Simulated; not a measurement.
GeSnHF as a chair-type functionalised monolayer was relaxed with 4 functionals, cell and atoms free, the symmetry of the start kept (meshes: PBE 6×6×1, r2SCAN 6×6×1, PBEsol 6×6×1, LDA 6×6×1). The structure was generated, not taken from experiment, and needn't be the ground state; spin polarisation is off.

The LDA result:
```
Ge Sn H F
1.0
     4.36924    0.00000    0.00000
    -2.18462    3.78388    0.00000
     0.00000    0.00000   32.06587
Ge Sn H F
1 1 1 1
Direct
  0.33333 0.66667 0.32264
  0.66667 0.33333 0.30219
  0.33333 0.66667 0.37100
  0.66667 0.33333 0.24271
```
The sheet repeats along a and b alone.

In-plane lattice: a = 4.369 Å, b = 4.369 Å, γ = 120.0°; thickness between the outer nuclei 4.11 Å. Around Ge lie 1 H at 1.55 Å and 3 Sn at 2.61 Å; around Sn lie 1 F at 1.91 Å and 3 Ge at 2.61 Å; around H lie 1 Ge at 1.55 Å and 6 H at 4.37 Å; around F lie 1 Sn at 1.91 Å.

Question: How does the cell change with PBE?

Answer: a = 4.490 Å; the area differs by +5.6 % from LDA's. Around Ge lie 1 H at 1.56 Å and 3 Sn at 2.68 Å; around Sn lie 1 F at 1.94 Å and 3 Ge at 2.68 Å; around H lie 1 Ge at 1.56 Å and 6 H at 4.49 Å (further sites aren't listed).

Question: What lattice does r2SCAN give?

Answer: a = 4.421 Å; the area differs by +2.4 % from LDA's. Around Ge lie 1 H at 1.54 Å and 3 Sn at 2.64 Å; around Sn lie 1 F at 1.92 Å and 3 Ge at 2.64 Å; around H lie 1 Ge at 1.54 Å and 6 H at 4.42 Å (further sites aren't listed).

Question: Held at the r2SCAN cell, what mean stress do LDA and PBE find, and does its sign point to their own minimum?

Answer: Yes. LDA -0.72 N/m, and its relaxed area is -2.3 % from r2SCAN's; PBE +0.81 N/m, and its relaxed area is +3.1 % from r2SCAN's. Compression counts positive, so a positive stress asks for a larger cell.

Wall-clock times with 4 atoms in the input: LDA single point, 6.6 s; PBE band structure, 16 s; LDA relaxation, 21 s; PBEsol relaxation, 30 s; PBE relaxation, 48 s; r2SCAN relaxation, 98 s. They ran on 4 threads of AMD EPYC 7R43 (Zen 3). Launch command: `dft run input.yaml --threads 4 --pin off --max-ram 5529MiB --backend cpu --events-out ev --progress --plain --runs-dir out`. The times give a sense of scale, and aren't a controlled comparison. The hosts were shared, so the times are rough. The program was a development build.
